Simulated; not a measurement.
Computed with DFT PBE, scalar-relativistic, plane waves, PAW. Settings: cutoff 420 eV, Γ-centred meshes spaced at most about 0.3 Å⁻¹, and about 0.25 Å⁻¹ or finer for metals (2π included), Gaussian smearing. No spin polarisation.

All energies are static (0 K, no zero-point motion).

Two relaxed structures of Ge₂Cl:

A.

Space group P-3m1 (No. 164). a = 4.127 Å, b = 4.127 Å, c = 11.793 Å, α = 90.00°, β = 90.00°, γ = 120.00°
```csv
atom,site,symmetry,x,y,z
Ge,2d,3m.,0.3333,0.6667,0.1716
Ge,2c,3m.,0.0000,0.0000,0.1056
Cl,2d,3m.,0.3333,0.6667,0.3564
```

B.

Space group Pmna (No. 53). a = 4.152 Å, b = 13.573 Å, c = 6.135 Å, α = 90.00°, β = 90.00°, γ = 90.00°
```tsv
atom	site	symmetry	x	y	z
Ge	4h	m..	0.5000	0.7889	0.3644
Ge	4h	m..	0.5000	0.0718	0.3686
Cl	4h	m..	0.5000	0.6441	0.5147
```

Question: Which is lower in energy, and by how much?

Answer: A is lower, by 21 meV/atom. A has space group P-3m1 (No. 164), 29.0 Å³/atom and no gap on its mesh; B has space group Pmna (No. 53), 28.8 Å³/atom and no gap. Counting Cl atoms around Ge (those within 1.25 times the shortest such distance or 1.15 times the sum of covalent radii; a plus sign parts nearer from farther groups; the shortest distance is added where it is long for a bond; a slash parts the counts of unlike sites), A has Ge 1/3 from 3.8 Å and B has Ge 1/1+2 from 3.9 Å. A and B both hold Ge–Ge nets. Both come from invented guesses.

For metals, differences of a few meV/atom aren't resolved. Weakly bound directions are ill-defined at this level, which has no dispersion term (P-3m1, Pmna), and this can change margins and order among such cells. Cells relaxed within their symmetry can be saddle points.

Both structures are chlorine-capped slabs of diamond-like germanium, cut along (111) in A and along (110) in B. In each, half the Ge atoms carry one terminal Cl and three Ge neighbours, while the inner half bond only to Ge; the Cl atoms listed for them at 3.8 and 3.9 Å are non-bonded. With the same numbers of Ge–Ge and Ge–Cl bonds, a gap of only 21 meV/atom is unsurprising. What remains in A's favour is probably strain: its bond angles stay close to tetrahedral, whereas B packs its Cl atoms more tightly on the surface and has some clearly distorted angles in the germanium framework.

The absence of a gap in either structure is doubtful. Four-bonded Ge with monovalent caps is electron-precise, so thin slabs of this kind should be semiconducting. PBE underestimates gaps and closes even that of elemental germanium, so the result is no good evidence of metallic character. Nor does the comparison show whether either slab would survive disproportionation into germanium and a higher chloride.
